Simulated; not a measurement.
## Structure search for SnBr4Cl

All numbers below come from DFT PBE, scalar-relativistic, plane waves, PAW. Settings: cutoff 420 eV, Γ-centred meshes spaced at most about 0.3 Å⁻¹, and about 0.25 Å⁻¹ or finer for metals (2π included), Gaussian smearing. No spin polarisation.

Formation energies are uncorrected and refer to the elements' standard structures at the same level (Cl₂ as a molecule). The references include grey tin and crystalline Br.

All energies are static (0 K, no zero-point motion). Only the structures computed here compete, so a lower one can exist. Weakly bound directions are ill-defined at this level, which has no dispersion term (P4mm, P4/mmm at 42.6 Å³/atom, P-6m2, P4/mmm at 32.7 Å³/atom), and this can change margins and order among such cells. In P4mm, P4/mmm at 42.6 Å³/atom, P-6m2, P4/mmm at 32.7 Å³/atom, F-43m an odd number of electrons in the primitive cell allows no gap without spin; a larger cell or a magnetic state could open one. The reference form of Br is held partly by dispersion forces, which this level lacks.

Invented guesses were relaxed alike, and ends that match in structure were merged. ΔE counts from the first row. Coordination counts Br or Sn atoms around Cl (for each partner element, those within 1.25 times its shortest distance or 1.15 times the sum of covalent radii, where it is the nearest in units of that sum or under 1.3; a plus sign parts groups by distance over the sum of covalent radii; the shortest distance is added where it exceeds 1.18 times the sum of covalent radii). The ends were matched against large subsets of the Crystallography Open Database and the Materials Project, so a missing match doesn't prove that a structure is unreported.

```tsv
#	reached from	type and space group	atoms	Å³/atom	coordination	ΔE (meV/atom)	gap on mesh (eV)	in databases
1	Ta4SeS type (P4mm)	P4mm (No. 99)	6	42.2	Cl 1	0	0.00	no match
2	RbAlF4 type (P4/mmm)	P4/mmm (No. 123)	6	42.6	Cl 8+8 from 4.2 Å	29	0.00	no match
3	SmAlCu4 type (P-6m2)	P-6m2 (No. 187)	6	40.7	Cl 3+6 from 5.2 Å	60	0.00	no match
4	CaSnF4 type (P4/mmm)	P4/mmm (No. 123)	6	32.7	Cl 8 from 3.4 Å	188	0.00	no match
5	ErInCo4 type (F-43m)	F-43m (No. 216)	6	27.7	Cl 4 from 3.8 Å	395	0.00	no match
```

The lowest: Space group P4mm (No. 99), tetragonal, a = 4.512 Å, c = 12.435 Å. Sn is surrounded by 1 Br at 2.51 Å and 4 Br at 3.20 Å; Br on its first site is surrounded by 4 Br at 3.22 Å; around Br on its second site lie 1 Cl at 3.06 Å and 4 Sn at 3.20 Å; Br on its third site is surrounded by 1 Sn at 2.51 Å; Cl is surrounded by 1 Br at 2.18 Å and 1 Br at 3.06 Å; 1 more site not described. Its energy over the elements is −0.18 eV/atom. It lies below the elements, which doesn't yet make it stable against other compounds or structures. An observed structure of this formula, if there is one, may be missing.

```
Sn Br Cl
1.0
     4.51229    0.00000    0.00000
     0.00000    4.51229    0.00000
     0.00000    0.00000   12.43549
Sn Br Cl
1 4 1
Direct
  0.50000 0.50000 0.66338
  0.50000 0.50000 0.19264
  0.00000 0.00000 0.64892
  0.50000 0.50000 0.86520
  0.00000 0.00000 0.22726
  0.00000 0.00000 0.40261
```

The second: Space group P4/mmm (No. 123), tetragonal, a = 5.498 Å, c = 8.461 Å. Sn is surrounded by 2 Br at 2.52 Å and 4 Br at 2.75 Å; around Br on a site of symmetry mmm lie 2 Sn at 2.75 Å; Br on a site of symmetry 4mm is surrounded by 1 Sn at 2.52 Å, 1 Br at 3.43 Å, 4 Br at 3.73 Å and 4 Cl at 4.25 Å; Cl is surrounded by 8 Br at 4.25 Å (long against covalent radii, as for large ions). Counting Br or Sn atoms around Cl, the first has Cl 1 and the second has Cl 8+8 from 4.2 Å. Cells relaxed within their symmetry can be saddle points. Some types were kept out of the candidates beforehand, so the set may lack a known form.
